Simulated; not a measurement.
Method: DFT PBE, scalar-relativistic, plane waves, PAW. All cells share a 420 eV cutoff and Γ-centred k meshes spaced about 0.3 Å⁻¹ or finer (0.25 for metals, 2π included). No spin polarisation in the final relaxations.

All energies are static (0 K, no zero-point motion). All come from trial cells, and lower structures may exist.

Question: Which of these relaxed structures of CuW₄ is the lowest in energy?
A.

```cif
data_structure
_symmetry_space_group_name_H-M 'Fmmm'
_symmetry_Int_Tables_number 69
_cell_length_a 3.2001
_cell_length_b 4.3965
_cell_length_c 21.9555
_cell_angle_alpha 90.000
_cell_angle_beta 90.000
_cell_angle_gamma 90.000
_cell_volume 308.90
loop_
_atom_site_label
_atom_site_type_symbol
_atom_site_symmetry_multiplicity
_atom_site_Wyckoff_symbol
_atom_site_fract_x
_atom_site_fract_y
_atom_site_fract_z
_atom_site_occupancy
Cu1 Cu 4 a 0.00000 0.00000 0.00000 1
W1 W 8 i 0.00000 0.00000 0.40382 1
W2 W 8 i 0.00000 0.00000 0.19829 1
```

B.

```cif
data_structure
_symmetry_space_group_name_H-M 'Cmme'
_symmetry_Int_Tables_number 67
_cell_length_a 3.1950
_cell_length_b 4.4281
_cell_length_c 21.8467
_cell_angle_alpha 90.000
_cell_angle_beta 90.000
_cell_angle_gamma 90.000
_cell_volume 309.08
loop_
_atom_site_label
_atom_site_type_symbol
_atom_site_symmetry_multiplicity
_atom_site_Wyckoff_symbol
_atom_site_fract_x
_atom_site_fract_y
_atom_site_fract_z
_atom_site_occupancy
Cu1 Cu 4 g 0.50000 0.25000 0.04342 1
W1 W 4 g 0.50000 0.25000 0.44800 1
W2 W 4 g 0.50000 0.25000 0.65553 1
W3 W 4 g 0.50000 0.75000 0.75924 1
W4 W 4 g 0.50000 0.75000 0.13830 1
```

C.

```cif
data_structure
_symmetry_space_group_name_H-M 'I4/mmm'
_symmetry_Int_Tables_number 139
_cell_length_a 3.2316
_cell_length_b 3.2316
_cell_length_c 14.7441
_cell_angle_alpha 90.000
_cell_angle_beta 90.000
_cell_angle_gamma 90.000
_cell_volume 153.97
loop_
_atom_site_label
_atom_site_type_symbol
_atom_site_symmetry_multiplicity
_atom_site_Wyckoff_symbol
_atom_site_fract_x
_atom_site_fract_y
_atom_site_fract_z
_atom_site_occupancy
Cu1 Cu 2 a 0.00000 0.00000 0.00000 1
W1 W 4 e 0.00000 0.00000 0.19381 1
W2 W 4 e 0.50000 0.50000 0.09561 1
```

Answer: B. It has Cu and W ordered on bcc sites, space group Cmme (No. 67); the next, A, with Cu and W ordered on bcc sites, space group Fmmm (No. 69), lies 70 meV/atom higher. Counting all near atoms (those within 1.25 times the shortest distance at each site; a plus sign parts nearer from farther groups), the lowest has Cu 12, W 8+6 and the next has Cu 8+6, W 8+6. Even the lowest lies +0.10 eV/atom against the elements.

These runs have no spin–orbit coupling, which can matter for W. The Cmme cell has imaginary phonons, to 22i cm⁻¹ on its k mesh, which in a cell without a gap can be an artefact. Without a clear test, and held by symmetry: Fmmm and I4/mmm. Some structure types and database cells were kept out of the candidates from the start, so a known form may be missing.

Cost: 6 of the runs behind this (PBE cell relaxation; inputs of 5 to 10 atoms) took 39 s to 6.7 min of wall time each (median 2.1 min), on one thread of Arm Neoverse V2. Launch command: `dft run input.yaml --threads 1 --pin off --max-ram 2560MiB --backend cpu --events-out ev --progress --plain --runs-dir out`. The hosts were shared with other jobs. The program was a development build.
